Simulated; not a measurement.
The guess for Si₂Ge was proposed by analogy with related compounds (P-3m1, No. 164). Its size is a guess.

```cif
data_structure
_symmetry_space_group_name_H-M 'P-3m1'
_symmetry_Int_Tables_number 164
_cell_length_a 3.8900
_cell_length_b 3.8900
_cell_length_c 9.5300
_cell_angle_alpha 90.000
_cell_angle_beta 90.000
_cell_angle_gamma 120.000
_cell_volume 124.89
loop_
_atom_site_label
_atom_site_type_symbol
_atom_site_symmetry_multiplicity
_atom_site_Wyckoff_symbol
_atom_site_fract_x
_atom_site_fract_y
_atom_site_fract_z
_atom_site_occupancy
Si1 Si 2 c 0.00000 0.00000 0.87500 1
Si2 Si 2 d 0.33333 0.66667 0.54170 1
Ge1 Ge 2 d 0.33333 0.66667 0.79170 1
```

These are results of DFT PBE, scalar-relativistic, plane waves, PAW, not measurements. Cutoff 420 eV, Gaussian smearing, Γ-centred meshes. Cell and atoms relax first on a coarse mesh, the cell is then made exact in the group found at 0.06 to 0.08 Å, and last on a converged mesh; the steps can't lower the symmetry of their start. No spin polarisation.

A guess keeps its type if space group and coordination stay and the shape of the cell changes little (axis ratios within about 15 %, angles within 6°); the volume may change.

Q: Does this structure survive the relaxation?

A: It keeps its type. The symmetry stays P-3m1 (No. 164). The volume per atom grows by 2.9 %, from 20.8 to 21.4 Å³. The shortest distance goes from 2.38 Å (Si–Ge and Si–Si) to 2.36 Å (Si–Si). The ratio c/a of the conventional cell changes by a factor of 1.00. Counting neighbours within 15 % of an atom's shortest distance, the start has Ge 4, Si 4 and the end Ge 4, Si 4.

The last run used a 12×12×4 mesh (in the run's order of axes) for its 6-atom cell and Gaussian smearing of 0.02 eV. A structure relaxed within its symmetry needn't be a true minimum.

Timing: 3 of the runs behind this (PBE cell relaxation; inputs of 6 atoms) needed 5.5 to 27 s of wall time each, on one thread of Intel Xeon 6975P-C (Granite Rapids). Launch command: `dft run input.yaml --threads 1 --pin off --max-ram 2560MiB --backend cpu --events-out ev --progress --plain --runs-dir out`. The hosts were shared, so the times are rough. The program was a development build.
